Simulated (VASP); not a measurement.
Wanted: the native input for a VASP 6.6.1 run.

- Task: single point
- Functional: PBE
- Potentials or basis: VASP PAW PBE potentials, release 64 (Ge_d, Pd)
- Cutoff: 520 eV
- k mesh: 8 × 8 × 8
- Occupations: fermi-dirac, width 0.05 eV
- Spin: no spin polarisation
- Further INCAR settings: ALGO = Normal; EDIFF = 1e-07; NBANDS = 19

The structure of GePd lies in POSCAR:

```
GePd
1.0
    3.1716700000      0.0000000000      0.0000000000
    0.0000000000      3.1716700000      0.0000000000
    0.0000000000      0.0000000000      3.1716700000
Ge Pd
1 1
Direct
   -0.0106090000      0.0276970000      0.0024270000
    0.4988840000      0.5110750000      0.4986230000
```

The cell was built by a generator and needn't be a form met in nature.

The cell isn't the ideal one: atoms moved at random, drawn with an rms of 0.05 Å.

These files were run (other wordings do the same):

INCAR

```
SYSTEM = GePd
  ALGO = Normal
  EDIFF = 1E-7
  ENCUT = 520
  GGA = PE
  ISIF = 2
  ISMEAR = -1
  LASPH = .True.
  LCHARG = .False.
  LREAL = .False.
  LWAVE = .False.
  NBANDS = 19
  NELM = 100
  PREC = Accurate
  SIGMA = 0.05
```

KPOINTS

```
k-points
0
Gamma
  8 8 8
  0 0 0
```

Potentials or basis: VASP PAW PBE potentials, release 64 (Ge_d, Pd).

Launch:

```bash
$ cat potpaw_PBE.64/Ge_d/POTCAR potpaw_PBE.64/Pd/POTCAR > POTCAR
$ mpirun -np 1 vasp_std > vasp.out
```

It gave:

| Quantity | Value |
| --- | --- |
| Pressure | 0.5 GPa |
| Largest force | 0.117 eV/Å |
| Band gap on the k mesh | none (metal or under the smearing width) |

Wall time 110 s on 1 thread of Intel(R) Xeon(R) Platinum 8175M CPU @ 2.50GHz (Skylake/Cascade Lake), on a shared host, peak memory 0.27 GiB.
